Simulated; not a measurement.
# GaF3: the cost of one run

Method: DFT PBEsol, scalar-relativistic, plane waves, PAW.

**1. The structure to begin with**

It takes space group R-3c (No. 167, trigonal). Conventional cell: a = 5.012 Å, b = 5.012 Å, c = 12.990 Å, α = 90.00°, β = 90.00°, γ = 120.00°. Ga (site symmetry -3) has 6 F at 1.89 Å as nearest neighbours. Around F (site symmetry 2) lie 2 Ga at 1.89 Å.

Structure file:

```cif
data_structure
_symmetry_space_group_name_H-M 'P 1'
_symmetry_Int_Tables_number 1
_cell_length_a 5.2079
_cell_length_b 5.2079
_cell_length_c 5.2079
_cell_angle_alpha 57.527
_cell_angle_beta 57.527
_cell_angle_gamma 57.527
_cell_volume 94.20
loop_
_atom_site_label
_atom_site_type_symbol
_atom_site_fract_x
_atom_site_fract_y
_atom_site_fract_z
_atom_site_occupancy
Ga1 Ga 0.50000 0.50000 0.50000 1
Ga2 Ga 0.00000 0.00000 0.00000 1
F1 F 0.64245 0.25000 0.85755 1
F2 F 0.85755 0.64245 0.25000 1
F3 F 0.25000 0.85755 0.64245 1
F4 F 0.35755 0.75000 0.14245 1
F5 F 0.14245 0.35755 0.75000 1
F6 F 0.75000 0.14245 0.35755 1
```

The structure comes from the Crystallography Open Database.

**2. Quick check of gap, pressure and forces**

input.yaml

```yaml
crystal:
  lattice:
    - [2.5060001464, 1.4468398591, 4.33]
    - [-2.5060001464, 1.4468398591, 4.33]
    - [0.0, -2.8936797182, 4.33]
  atoms:
    - { symbol: Ga, position: [0.5, 0.5, 0.5] }
    - { symbol: Ga, position: [0.0, 0.0, 0.0] }
    - { symbol: F, position: [0.64245, 0.25, 0.85755] }
    - { symbol: F, position: [0.85755, 0.64245, 0.25] }
    - { symbol: F, position: [0.25, 0.85755, 0.64245] }
    - { symbol: F, position: [0.35755, 0.75, 0.14245] }
    - { symbol: F, position: [0.14245, 0.35755, 0.75] }
    - { symbol: F, position: [0.75, 0.14245, 0.35755] }
basis:
  ecutwfc: 420
kpoints:
  mp_grid: { grid: [6, 6, 6] }
hamiltonian:
  xc: pbesol
scf:
  occupations: { method: gaussian, width: 0.1 }
output:
  forces: true
  stress: true
  eigenvalues: true
```

The run is started by

```console
dft run input.yaml --threads 2 --pin off --max-ram 2560MiB --backend cpu --events-out ev --progress --plain --runs-dir out
```

Q: Estimate wall time and peak memory on 2 threads of an Arm CPU, shared host.

About 7.3 s, with a peak of 0.47 GiB.
